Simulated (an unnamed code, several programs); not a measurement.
An ordered 4-atom cell of Mg2SO on the wurtzite lattice (P3m1), relaxed with r2SCAN in the unnamed code (plane waves, PAW): it is trigonal, P3m1 (No. 156); a = 3.627 Å, c = 5.923 Å in the conventional setting, 16.87 Å³ an atom. Around O lie 4 Mg at 1.95–2.15 Å; around S lie 4 Mg at 2.33–2.45 Å; around Mg lie 1 O at 1.95 Å and 3 S at 2.33 Å; around Mg lie 3 O at 2.15 Å and 1 S at 2.45 Å. The cell was then scaled with its shape and fractional coordinates held, which makes it stiffer than a relaxed compression. Simulation only: spin-unpolarised, and no claim that this is the phase found in nature.

```
V (Å³/atom)  E (meV/atom)
     15.859         17.45
     16.871          0.00
     17.377          3.70
     17.883         14.17
```

Problem. Pass a cubic E = c₀ + c₁u + c₂u² + c₃u³, with u = V − 16.997 Å³, through these points.

Solution. c₀ = 0.23, c₁ = +3.695, c₂ = 14.885, c₃ = -1.4601 (meV and Å³).

Problem. Where is the minimum, and what bulk modulus follows?

Solution. dE/du = 0 at u = -0.122, so V₀ = 16.88 Å³. B = V₀ d²E/dV² = 16.88 × (2c₂ + 6c₃u) = 16.88 × 30.839 = 520 meV/Å³, and 1 meV/Å³ is 0.16022 GPa: 83 GPa. A third-order Birch-Murnaghan fit to all five points gives 16.87 Å³ and 83 GPa.

Problem. Predict the energy and the pressure at the withheld volume, 16.365 Å³.

Solution. With u = -0.632: E ≈ 4.21 meV and P = −dE/dV ≈ +2.70 GPa. The run gives 4.16 meV and, from its stress, +2.69 GPa.

Time and hardware: 5 of the runs behind this (r2SCAN single point; inputs of 4 atoms) took 4.6 to 5.2 s of wall time each (median 4.7 s), on 2 threads of Arm Neoverse V1. Launch command: `dft run input.yaml --threads 2 --pin off --max-ram 2764MiB --backend cpu --events-out ev --progress --plain --runs-dir out`. The hosts were shared with other jobs. The unnamed code was a development build.
